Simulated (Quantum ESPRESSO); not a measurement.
ReSe2, 3 atoms in the cell. The structure is cubic, space group Fm-3m (No. 225). Conventional cell: a = 6.256 Å, b = 6.256 Å, c = 6.256 Å, α = 90.00°, β = 90.00°, γ = 90.00°. Re (site symmetry m-3m) has 8 Se at 2.71 Å as nearest neighbours. Se (site symmetry -43m) has 4 Re at 2.71 Å as nearest neighbours. The cell comes from a database or a generator and needn't be the stable form of this composition.

* Program: Quantum ESPRESSO 7.5
* Task: single point
* Functional: PBEsol
* Potentials or basis: PseudoDojo 0.4.1 SR PBEsol standard
* Cutoff: 1170 eV
* Density cutoff: 4680 eV
* k mesh: 5 × 5 × 5
* Occupations: gaussian, width 0.05 eV
* Spin: no spin polarisation
* Hubbard terms: Re d U = 4 eV
* Hubbard projectors: atomic
* Double: 3
* Start of the occupations: atomic
* Moments locked: none
* Magnetic state asked for: nm
* Formal shell electrons: 1 d3
* SCF threshold: 1.2e-07 Ry
* Most SCF iterations: 100
* Mixing ndim: 20
* Mixing beta: 0.7

Potentials or basis: PseudoDojo 0.4.1 SR PBEsol standard.

Run with:

```sh
$ OMP_NUM_THREADS=1 mpirun -n 2 pw.x -nk 2 -in pw.in > pw.out
```

Hardware: 2 MPI ranks on Arm Neoverse V2, with other jobs on the host.

**Question.** How long does it take, and how much memory?

**Answer.** Run time: 15 s on 2 MPI ranks on Arm Neoverse V2, with other jobs on the host, peak memory 0.24 GiB a rank. Counts: scf iterations 8, k pools 2, bands 36, k points 10, g dense 44399.
